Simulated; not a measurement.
# Bi started on a Hf site next to a Hf vacancy in orthorhombic Pca2_1 HfO2, 95 atoms, charge −2

All numbers below come from DFT, PBEsol, PAW, plane waves.

Command:

```sh
dft run in.yaml --threads 8 --pin off --max-ram 118750MiB --runs-dir r --events-out ev --progress --plain --backend cuda --devices 0, --max-vram 170GiB
```

The input less its lattice and atoms (starting moments on atoms near the defect: 1 μB in all):

```yaml
crystal:
  symmetry: { detect: false }
kpoints:
  mp_grid: { grid: [1, 1, 1], shift: [0.25, 0.25, 0.25] }
hamiltonian:
  xc: pbesol
total_charge: -2
magnetization:
  spin_polarized: true
scf:
  occupations: { method: fermi_dirac, width: 0.01 }
relax:
  f_tol: 0.03
  max_steps: 80
  escape_saddle: false
  adjacent_minimum: "off"
output:
  forces: true
  eigenvalues: true
  populations: true
  charged_corrections: { epsilon: 28 }
```

Start:

```xyz
95
Lattice="10.4566 0.0000 0.0000 0.0000 10.0346 0.0000 0.0000 0.0000 10.0831" Properties=species:S:1:pos:R:3 pbc="T T T"
Hf    0.1766    1.3465    1.1928
Hf    0.1848    1.3295    6.3284
Hf    0.1520    6.3913    1.2194
Hf    0.1725    6.4076    6.3149
Hf    5.3801    1.3602    1.2541
Hf    5.4225    1.3671    6.3226
Hf    5.4218    6.3643    1.2135
Hf    5.0367    3.6734    3.7735
Hf    5.0673    3.6689    8.8348
Hf    5.0338    8.6888    3.7424
Hf    5.0715    8.7017    8.8158
Hf   10.2448    3.7100    3.8041
Hf   10.2845    3.6782    8.8177
Hf   10.3140    8.6932    3.7422
Hf   10.2833    8.7092    8.8194
Hf    2.7911    3.6872    1.2541
Hf    2.8071    3.6482    6.2612
Hf    2.7871    8.7280    1.2512
Hf    2.7892    8.6864    6.2620
Hf    8.0349    3.6739    1.2411
Hf    7.9757    3.6487    6.3218
Hf    8.0310    8.6811    1.2410
Hf    8.0041    8.6963    6.3301
Hf    2.4901    1.3402    3.7233
Hf    2.4491    1.3355    8.8130
Hf    2.4543    6.3394    3.7696
Hf    2.4136    6.3604    8.8139
Hf    7.6648    1.3678    3.7432
Hf    7.6921    1.3484    8.8264
Hf    7.6553    6.4278    8.7964
Bi    5.3899    6.3302    6.2715
O     1.8793    0.3809    0.5760
O     1.9030    0.3390    5.5977
O     1.9234    5.3706    0.5586
O     1.9272    5.3293    5.5986
O     7.1448    0.3343    0.5283
O     7.1236    0.3543    5.6159
O     7.1347    5.3493    0.5003
O     7.1481    5.3539    5.6073
O     3.3283    4.6450    3.0936
O     3.3456    4.6965    8.0963
O     3.3061    9.7083    3.0788
O     3.3020    9.6797    8.1072
O     8.5438    4.6614    3.1060
O     8.5403    4.6528    8.1336
O     8.5438    9.6582    3.0551
O     8.5405    9.6986    8.1165
O     4.5402    4.6753    0.5402
O     4.5070    4.6417    5.5929
O     4.5484    9.6893    0.5665
O     4.5524    9.6790    5.6151
O     9.7408    4.6749    0.5453
O     9.7706    4.6726    5.5766
O     9.7944    9.6950    0.5373
O     9.7664    9.6670    5.6024
O     0.7227    0.3819    3.0793
O     0.7083    0.3370    8.1319
O     0.6658    5.3697    3.0745
O     0.7068    5.3944    8.1286
O     5.9268    0.3508    3.0590
O     5.9438    0.3523    8.1294
O     5.9462    5.3753    3.0869
O     5.9209    5.3855    8.1008
O     3.9776    2.3168    2.5059
O     3.9971    2.3140    7.5577
O     4.0297    7.3535    2.5267
O     4.0178    7.3402    7.5583
O     9.2310    2.3213    2.5168
O     9.2358    2.3151    7.5266
O     9.2486    7.3332    2.4833
O     9.2612    7.3094    7.5808
O     1.4192    2.7070    2.5592
O     1.3465    2.6946    7.5625
O     1.3712    7.7327    2.5126
O     1.3774    7.7251    7.5765
O     6.5991    2.7177    2.4909
O     6.6337    2.7017    7.5464
O     6.6338    7.6945    2.5077
O     6.6042    7.7584    7.5351
O     1.2262    2.6953    5.0467
O     1.2295    2.7159   10.0796
O     1.2053    7.7208    5.0318
O     1.2380    7.7178   10.0652
O     6.4155    2.7048    5.0262
O     6.4262    2.7070   10.0801
O     6.4455    7.7042    4.9992
O     6.4435    7.7065   10.0752
O     3.8450    2.2912    5.0898
O     3.8593    2.3275    0.0068
O     3.8193    7.3350    5.0778
O     3.8551    7.3342    0.0107
O     9.0764    2.2890    5.0240
O     9.0649    2.3330    0.0394
O     9.0823    7.3226    5.0517
O     9.1107    7.3574   10.0387
```

Steps:

```
 step  energy less the first (eV)  largest force component (eV/Å)
start                       0.000                           3.493
    1                      -3.489                           0.726
    2                      -3.795                           0.437
    3                      -3.856                           0.944
    4                      -3.935                           0.558
    5                      -3.987                           0.162
    6                      -3.992                           0.134
    7                      -4.000                           0.143
    8                      -4.004                           0.020
```

End:

```
Hf Bi O
1.0
    10.45658    0.00000    0.00000
     0.00000   10.03455    0.00000
     0.00000    0.00000   10.08314
Hf Bi O
30 1 64
Direct
  0.01635 0.13077 0.12412
  0.01555 0.13427 0.62306
  0.01341 0.63672 0.12213
  0.01545 0.63879 0.61770
  0.51765 0.13137 0.12500
  0.51818 0.13522 0.62222
  0.52327 0.63376 0.12790
  0.48842 0.36642 0.36699
  0.48109 0.36467 0.87699
  0.48640 0.86398 0.36811
  0.48586 0.86717 0.87591
  0.98665 0.36888 0.37809
  0.98519 0.36662 0.87688
  0.98142 0.86161 0.37174
  0.98055 0.86621 0.87182
  0.26638 0.36652 0.12405
  0.26504 0.36598 0.62395
  0.26660 0.86349 0.12193
  0.26673 0.86933 0.62055
  0.76453 0.36757 0.11972
  0.76989 0.36564 0.62909
  0.76494 0.85885 0.12731
  0.77004 0.85969 0.61319
  0.23491 0.13374 0.37266
  0.23318 0.13226 0.87308
  0.23383 0.63394 0.37054
  0.23126 0.63285 0.87323
  0.73433 0.13547 0.37615
  0.73379 0.13042 0.87489
  0.73356 0.63176 0.86648
  0.52234 0.63593 0.62206
  0.18356 0.03461 0.05436
  0.18421 0.03877 0.55455
  0.18402 0.53592 0.05419
  0.18536 0.53642 0.55410
  0.68345 0.03355 0.05459
  0.68469 0.03807 0.55630
  0.68625 0.53517 0.05140
  0.69881 0.54877 0.60939
  0.31228 0.46071 0.30710
  0.31380 0.46374 0.80349
  0.31599 0.96420 0.30222
  0.31488 0.96127 0.80667
  0.81191 0.43454 0.30815
  0.81568 0.45483 0.81932
  0.81598 0.96915 0.30329
  0.81507 0.96333 0.80051
  0.43149 0.46253 0.05602
  0.43787 0.46130 0.55476
  0.43409 0.96312 0.05518
  0.43102 0.96906 0.55606
  0.93637 0.46159 0.06010
  0.93750 0.46149 0.56109
  0.93246 0.96615 0.04865
  0.93290 0.96977 0.55181
  0.06706 0.03659 0.30362
  0.06632 0.03525 0.80359
  0.06155 0.53924 0.30696
  0.06359 0.53700 0.80675
  0.56280 0.04301 0.31166
  0.56339 0.03905 0.80673
  0.56051 0.52926 0.29514
  0.55583 0.54146 0.82207
  0.38233 0.22928 0.24737
  0.38166 0.22888 0.74896
  0.37818 0.72527 0.24694
  0.38227 0.73174 0.74600
  0.88411 0.23060 0.25278
  0.88402 0.22866 0.75143
  0.89260 0.74333 0.23724
  0.88164 0.72876 0.74731
  0.13294 0.27072 0.25067
  0.13351 0.27083 0.75038
  0.13535 0.76904 0.24714
  0.13238 0.77012 0.74684
  0.63328 0.26611 0.24627
  0.63261 0.27131 0.75126
  0.61561 0.79019 0.23626
  0.63202 0.77725 0.74980
  0.11940 0.26999 0.50074
  0.11736 0.26753 0.00063
  0.12369 0.77404 0.49600
  0.11617 0.77102 0.99735
  0.62077 0.27704 0.50026
  0.61532 0.26820 0.99965
  0.61364 0.78048 0.50145
  0.62104 0.76720 0.99370
  0.36848 0.23364 0.49909
  0.36584 0.22808 0.99909
  0.36578 0.73282 0.49489
  0.36657 0.73062 0.99589
  0.87021 0.22913 0.50130
  0.86657 0.22830 0.00133
  0.88151 0.73502 0.49994
  0.86676 0.72627 0.99367
```

The calculation finished and met its thresholds.

Time: 15 s of wall time on one NVIDIA GB200 with 8 processor threads, on a host shared with other runs; peak host memory 2.3 GiB.

Question: How much energy did the relaxation gain, and which atom moved most?

Answer: 4.00 eV in 8 steps, from a start with small random displacements; atom 39 (O) moved 0.58 Å, the median atom 0.05 Å (drift of the whole cell removed).

The moment started at 1 μB and ended at 1.0 μB; no other spin state is shown. The one k point has no symmetry partners, which can distort the end along one axis.
